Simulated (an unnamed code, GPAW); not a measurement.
# NaI with GLLB-SC from a Python script

These are simulated results from GPAW 26.7.0, not measurements. The cell was built from a prototype and was relaxed with r2SCAN in plane waves (unnamed code). It may be hypothetical. It is a single sheet, repeated along a and b, with vacuum along c. All runs are without spin polarisation.

The sheet's in-plane cell has a = 5.196 Å, b = 5.196 Å (γ = 120.0°), and its outermost atoms lie 0.01 Å apart along the normal. Na has 3 I at 3.00 Å; I has 3 Na at 3.00 Å.

GLLB-SC is a model potential. Its fundamental gap is the Kohn-Sham gap plus a derivative discontinuity, which the script evaluates at the band edges among the listed k points. Its total energy isn't variational and serves nothing here.

Input script:

```python
import json
from ase import Atoms
from gpaw import GPAW, PW, FermiDirac

atoms = Atoms(['Na', 'I'],
              cell=[[5.195588, 0.0, 0.0], [-2.597794, 4.499511, 0.0], [0.0, 0.0, 24.6]],
              scaled_positions=[[0.333333, 0.666667, 0.333158], [0.666667, 0.333333, 0.333509]],
              pbc=True)
calc = GPAW(mode=PW(400), xc='GLLBSC', kpts={'size': (6, 6, 1), 'gamma': True},
            occupations=FermiDirac(0.02), maxiter=100, legacy_gpaw=True, txt='gpaw.txt')
atoms.calc = calc
res = {'energy': atoms.get_potential_energy(force_consistent=True)}
res['electrons'] = calc.get_number_of_electrons()
res['k'] = calc.get_ibz_k_points().tolist()
res['levels'] = [calc.get_eigenvalues(kpt=i).tolist() for i in range(len(res['k']))]
points = [[0.0, 0.0, 0.0], [0.5, 0.0, 0.0], [0.333333, 0.333333, 0.0]]
bands = calc.fixed_density(kpts=points, symmetry='off', nbands=round(res['electrons']) // 2 + 6, convergence={'bands': -2}, txt='bands.txt')
res['points'] = [bands.get_eigenvalues(kpt=i).tolist() for i in range(len(points))]
homo, lumo = bands.get_homo_lumo()
potential = calc.hamiltonian.xc.response.calculate_discontinuity_potential(homo, lumo)
res['discontinuity'] = bands.hamiltonian.xc.response.calculate_discontinuity(potential)
json.dump(res, open('results.json', 'w'))
print('free energy (eV):', round(res['energy'], 5))
```

Command: `python run.py`.

The log gpaw.txt, trimmed of paths, versions and times, then the last line on the terminal. An iter line gives the energy in eV and the logarithms of the changes of orbitals (plane waves alone) and density (c: converged):

```
___ ___ ___ _ _ _
 |   |   |_  | | | |

 | | | | | . | | | |

 |__ |  _|___|_____|  26.7.0
 |___|_|

Input parameters:
  kpts: {gamma: True,
         size: (6, 6, 1)}
  maxiter: 100
  mode: {ecut: 400.0,
         name: pw}
  occupations: {fixmagmom: False,
                name: fermi-dirac,
                width: 0.02}
  xc: GLLBSC

System changes: positions, numbers, cell, pbc, initial_charges, initial_magmoms

Initialize ...

species:
  Na:
    name:    Sodium
    Z:       11.0
    valence: 7
    core:    4
    charge:  0.0  # [|e|]
    compensation charges:
      type: gauss
      rc: 0.37  # [Å]
      lmax: 2
    cutoffs:
      filter: 2.17  # [Å]
      core: 2.51  # [Å]
    projectors
    | kind |    occ | energy [eV] | rcut [Å] |

    |------|--------|-------------|----------|

    |   3s |  1.000 |      -3.912 |    1.201 |

    |   2p |  6.000 |     -30.109 |    1.217 |

    |   3p |  0.000 |      -2.230 |    1.217 |

    |    s |        |      23.299 |    1.201 |

    |    d |        |       0.000 |    1.238 |

    Using partial waves for Na as LCAO basis

  I:
    name:    Iodine
    Z:       53.0
    valence: 7
    core:    46
    charge:  0.0  # [|e|]
    compensation charges:
      type: gauss
      rc: 0.37  # [Å]
      lmax: 2
    cutoffs:
      filter: 2.06  # [Å]
      core: 2.96  # [Å]
    projectors
    | kind |    occ | energy [eV] | rcut [Å] |

    |------|--------|-------------|----------|

    |   5s |  2.000 |     -20.049 |    1.164 |

    |   5p |  5.000 |     -10.166 |    1.164 |

    |    s |        |       7.162 |    1.164 |

    |    p |        |      17.045 |    1.164 |

    |    d |        |       0.000 |    1.164 |

    Using partial waves for I as LCAO basis

Reference energy: -197867.150427  # eV

Spin-paired calculation

Convergence criteria:
 Maximum [total energy] change in last 3 cyles: 0.0005 eV / valence electron
 Maximum integral of absolute [dens]ity change: 0.0001 electrons / valence electron
 Maximum integral of absolute [eigenst]ate change: 4e-08 eV^2 / valence electron
 Maximum number of scf [iter]ations: 100
 (Square brackets indicate name in SCF output, whereas a 'c' in
 the SCF output indicates the quantity has converged.)

Symmetries present (total): 1

  ( 1  0  0)
  ( 0  1  0)
  ( 0  0  1)

36 k-points: 6 x 6 x 1 Monkhorst-Pack grid + [1/12,1/12,0.000000]
20 k-points in the irreducible part of the Brillouin zone
       k-points in crystal coordinates                weights
   0:     0.00000000    0.00000000    0.00000000          1/36
   1:     0.00000000    0.16666667    0.00000000          2/36
   2:     0.00000000    0.33333333    0.00000000          2/36
   3:     0.00000000    0.50000000    0.00000000          1/36
   4:     0.16666667   -0.33333333    0.00000000          2/36
   5:     0.16666667   -0.16666667    0.00000000          2/36
   6:     0.16666667    0.00000000    0.00000000          2/36
   7:     0.16666667    0.16666667    0.00000000          2/36
   8:     0.16666667    0.33333333    0.00000000          2/36
   9:     0.16666667    0.50000000    0.00000000          2/36
          ...
  19:     0.50000000    0.50000000    0.00000000          1/36

Wave functions: Plane wave expansion
  Cutoff energy: 400.000 eV
  Number of coefficients (min, max): 10382, 10575
  Pulay-stress correction: 0.000000 eV/Ang^3 (de/decut=0.000000)
  Using FFTW library
  ScaLapack parameters: grid=1x1, blocksize=None
  Wavefunction extrapolation:
    Improved wavefunction reuse through dual PAW basis

Occupation numbers: Fermi-Dirac:
  width: 0.0200  # eV

Eigensolver
   Davidson(niter=2)

Densities:
  Coarse grid: 24*24*120 grid
  Fine grid: 48*48*240 grid
  Total Charge: 0.000000

Density mixing:
  Method: separate
  Backend: msr1
  Linear mixing parameter: 0.05
  old densities: 10
  Width of damping distribution: 1.1
  Damping of long wavelength oscillations: 20

Hamiltonian:
  XC and Coulomb potentials evaluated on a 48*48*240 grid
  Using the GLLBSC Exchange-Correlation functional
  External potential:
    NoExternalPotential

XC parameters: GLLBSC functional being used consists of
  -----------------------------------------------------------------------
  | Weight | Module     | Description                                   |

  -----------------------------------------------------------------------
  |  1.000 | SCREENING  | GGA_X_PBE_SOL with 2 nearest neighbor stencil |

  |  1.000 | RESPONSE   | eps=0.0500 eV                                 |

  |  1.000 | XC         | GGA_C_PBE_SOL with 2 nearest neighbor stencil |

  -----------------------------------------------------------------------

Total number of cores used: 1

Number of atoms: 2
Number of atomic orbitals: 11
Number of bands in calculation: 11
Number of valence electrons: 14
Bands to converge: occupied

... initialized

Initializing position-dependent things.

Density initialized from atomic densities
Creating initial wave functions:
  11 bands from LCAO basis set
Positions:
   0 Na    -0.000003    2.999675    8.195687    ( 0.0000,  0.0000,  0.0000)
   1 I      2.597797    1.499836    8.204321    ( 0.0000,  0.0000,  0.0000)

Unit cell:
           periodic     x           y           z      points  spacing
  1. axis:    yes    5.195588    0.000000    0.000000    24     0.1875
  2. axis:    yes   -2.597794    4.499511    0.000000    24     0.1875
  3. axis:    yes    0.000000    0.000000   24.600000   120     0.2050

  Lengths:   5.195588   5.195588  24.600000
  Angles:   90.000000  90.000000 120.000001

Effective grid spacing dv^(1/3) = 0.2026

iter:   1    -5.852443
iter:   2    -6.142000   -1.13  -1.23
iter:   3    -5.969144   -1.50  -1.17
iter:   4    -5.590159   -1.55  -1.28
iter:   5    -5.434631   -1.84  -1.64
iter:   6    -5.341583   -2.31  -1.51
iter:   7    -5.294925   -2.59  -1.52
iter:   8    -5.324754   -2.81  -1.63
iter:   9    -5.358914   -2.70  -1.77
iter:  10    -5.343787   -3.04  -2.23
iter:  11    -5.351578   -3.21  -2.50
iter:  12    -5.344984   -3.31  -2.44
iter:  13    -5.345466c  -3.71  -3.50
iter:  14    -5.342464c  -4.20  -3.42
iter:  15    -5.342379c  -4.45  -3.34
iter:  16    -5.342857c  -4.89  -3.26
iter:  17    -5.342295c  -4.84  -3.18
iter:  18    -5.341563c  -4.89  -3.03
iter:  19    -5.342880c  -4.78  -2.94
iter:  20    -5.342435c  -4.76  -2.81
iter:  21    -5.341261c  -4.89  -3.04
iter:  22    -5.342123c  -4.80  -2.93
iter:  23    -5.341266c  -4.74  -2.82
iter:  24    -5.340905c  -4.87  -3.07
iter:  25    -5.340661c  -4.80  -2.95
iter:  26    -5.341735c  -4.70  -2.85
iter:  27    -5.340537c  -4.88  -3.22
iter:  28    -5.342539c  -4.99  -3.14
iter:  29    -5.343026c  -4.71  -3.03
iter:  30    -5.341360c  -4.87  -3.72
iter:  31    -5.341654c  -6.09  -3.64
iter:  32    -5.342041c  -6.53  -3.57
iter:  33    -5.342167c  -7.11  -3.49
iter:  34    -5.342277c  -7.47c -3.41
iter:  35    -5.342298c  -7.93c -3.33
iter:  36    -5.341313c  -6.59  -3.17
iter:  37    -5.340841c  -4.72  -3.12
iter:  38    -5.340187c  -4.71  -3.04
iter:  39    -5.340392c  -4.86  -3.18
iter:  40    -5.340235c  -5.83  -3.36
iter:  41    -5.339656c  -6.74  -3.19
iter:  42    -5.339385c  -6.88  -3.23
iter:  43    -5.339000c  -6.96  -3.39
iter:  44    -5.338596c  -7.26  -3.66
iter:  45    -5.338452c  -7.70c -4.02c

Converged after 45 iterations.

Energy contributions relative to reference atoms: (reference = -197867.150427)

Kinetic:        +29.321576
Potential:      -28.274672
External:        +0.000000
XC:              -6.901758
Entropy (-ST):   -0.000000
Local:           +0.516402
SIC:             +0.000000
--------------------------
Free energy:     -5.338452
Extrapolated:    -5.338452

GLLBSC response reference energy: -7.92601 eV (from HOMO)

Showing only first 2 kpts
 Kpt  Band  Eigenvalues  Occupancy
  0     5     -7.92998    2.00000
  0     6     -7.92997    2.00000
  0     7     -2.34230    0.00000
  0     8     -0.05224    0.00000

  1     5     -8.04086    2.00000
  1     6     -7.96474    2.00000
  1     7     -1.93536    0.00000
  1     8     -0.13973    0.00000

Fermi level: -6.57211

Gap: 5.584 eV
Transition (v -> c):
  (s=0, k=14, n=6, [0.33, 0.33, 0.00]) -> (s=0, k=0, n=7, [0.00, 0.00, 0.00])
Direct/indirect transitions are different
Direct gap: 5.588 eV
Transition at: (s=0, k=0, n=6, [0.00, 0.00, 0.00])

free energy (eV): -5.33845
```

The gap in the log is over the mesh alone; results.json adds the listed points. GLLB-SC gives a gap of 8.95 eV (5.584 eV Kohn-Sham over the listed points plus 3.365 eV discontinuity). On the same cell, plane-wave PBE (unnamed code, 6×6×1 k points and the special points) gives a gap of 4.08 eV and r2SCAN a gap of 4.86 eV; on shared hosts these took about 11 and 33 core-seconds on the 2-atom cell. Spin-orbit coupling, left out in all these runs, can cut or reorder the gap by tenths of an eV, up to about 1 eV with Pb or Bi.

Spin-orbit coupling is left out, which matters wherever the heavy atoms make up the band edges.
